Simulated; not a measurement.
**Te₂Ru: all-electron results**

```
CELL_PARAMETERS angstrom
0.00000 3.26781 3.26781
3.26781 0.00000 3.26781
3.26781 3.26781 0.00000
ATOMIC_POSITIONS crystal
Ru 0.00000 0.00000 0.00000
Te 0.25000 0.25000 0.25000
Te 0.75000 0.75000 0.75000
```

Atom numbers follow the list: Ru1, Te2, Te3.

The cell was built from the fluorite type and relaxed in the same program, and has space group Fm-3m; it needn't be a known or the stable phase.

Spin–orbit coupling is left out, though it moves levels of the heavy atoms by tenths of an eV or more.

Levels of theory: DFT, PBE, all-electron LAPW, scalar-relativistic; DFT, PBE, PAW with the program's default frozen-core files, scalar-relativistic.

For LAPW: a Γ-centred 10×10×10 k mesh, Fermi–Dirac smearing of 0.03 eV, basis error target 1 meV/atom, no spin polarisation. PAW takes a cutoff of 420 eV at this cell. The runs share mesh, smearing and spin set-up. Values come from LAPW unless marked.

```yaml
Band_gap: none at this level of theory (metallic, semimetallic, or a small gap that the functional closes)
Density_of_states_at_the_Fermi_level_0.2_eV_bin: 0.67 states/eV per cell
Löwdin_charges_with_0.28_e_of_the_cell_spilling_out_of_the_atomic_basis_so_their_sizes_and_signs_hang_on_that_basis: Ru1 -0.16, Te2 0.22 e
Bader_charges_from_the_PAW_run: Ru1 -0.12, Te2 +0.06 e
Volume_per_atom: 23.26 Å³
Pressure_at_this_cell: 0.00 GPa
```

Of two timed runs behind this (inputs of 3 atoms), the shorter needed 29 s of wall time and the longer 56 s, on one thread (processor not recorded). Launch command: `dft run input.yaml --threads 1 --pin off --max-ram 3072MiB --backend cpu --events-out ev --progress --plain --runs-dir out`. The program was a development build.
